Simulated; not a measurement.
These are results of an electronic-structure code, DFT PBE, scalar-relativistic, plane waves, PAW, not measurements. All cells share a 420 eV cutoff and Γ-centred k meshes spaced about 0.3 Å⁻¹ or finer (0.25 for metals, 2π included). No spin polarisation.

All energies are static (0 K, no zero-point motion).

Two forms of SiCl5 were relaxed alike.

A.

```
Si Cl
1.0
     7.40167    0.00000    0.00000
    -3.70083    6.41003    0.00000
     0.00000    0.00000    6.35200
Si Cl
1 5
Direct
  0.00000 0.00000 0.34486
  0.66667 0.33333 0.04540
  0.00000 0.00000 0.02575
  0.85050 0.14950 0.45478
  0.85050 0.70100 0.45478
  0.29900 0.14950 0.45478
```

B.

```
Si Cl
1.0
     7.57204    0.00000    0.00000
    -3.78602    6.55758    0.00000
     0.00000    0.00000   10.51038
Si Cl
2 10
Direct
  0.66667 0.33333 0.23466
  0.33333 0.66667 0.76534
  0.00000 0.00000 0.09532
  0.00000 0.00000 0.90468
  0.52034 0.47966 0.30034
  0.52034 0.04069 0.30034
  0.95931 0.47966 0.30034
  0.66667 0.33333 0.04128
  0.04069 0.52034 0.69966
  0.47966 0.52034 0.69966
  0.47966 0.95931 0.69966
  0.33333 0.66667 0.95872
```

Task: Which is lower in energy, and by how much?

Result: B is lower, by 268 meV/atom. A has space group P3m1 (No. 156), 50.2 Å³/atom and no gap on its mesh; B has space group P-3m1 (No. 164), 43.5 Å³/atom and a gap of 2.91 eV. B holds Cl–Cl pairs (shortest 2.00 Å); in A the shortest Cl–Cl distance is 3.32 Å. In A, Si is surrounded by 4 Cl at 2.03–2.04 Å; around Cl on a site of symmetry 3m lie 3 Cl at 3.51 Å (long against covalent radii, as for large ions); Cl on a second site of symmetry 3m is surrounded by 1 Si at 2.03 Å; 1 more site not described. In B, around Si lie 4 Cl at 2.03–2.04 Å; Cl on a site of symmetry 3m has 1 Cl at 2.00 Å; around Cl on a site of symmetry m lies 1 Si at 2.04 Å; 1 more site not described. Both come from trial cells of a structure search.

Weakly bound directions are ill-defined at this level, which has no dispersion term (P3m1, P-3m1), and this can change margins and order among such cells. Kohn–Sham gaps at this level usually fall short of measured ones. In P3m1 an odd number of electrons in the primitive cell allows no gap without spin; a larger cell or a magnetic state could open one. A magnetic state wasn't ruled out in cells without spin, among them P3m1. With atoms moved at random, B came back. A had no clear such test and can be a saddle point.

Wall-clock times, where recorded: PBE cell relaxation (2 runs, 6 to 12 atoms), 69 to 72 s each on one thread; PBE phonon run, 15 min on 3 threads. They ran on AMD EPYC (Zen 3). Launch command of the longest: `dft run input.yaml --threads 3 --pin off --max-ram 7680MiB --backend cpu --events-out ev --progress --plain --runs-dir out`. This isn't a like-for-like benchmark. The hosts were shared with other jobs. The program was a development build.
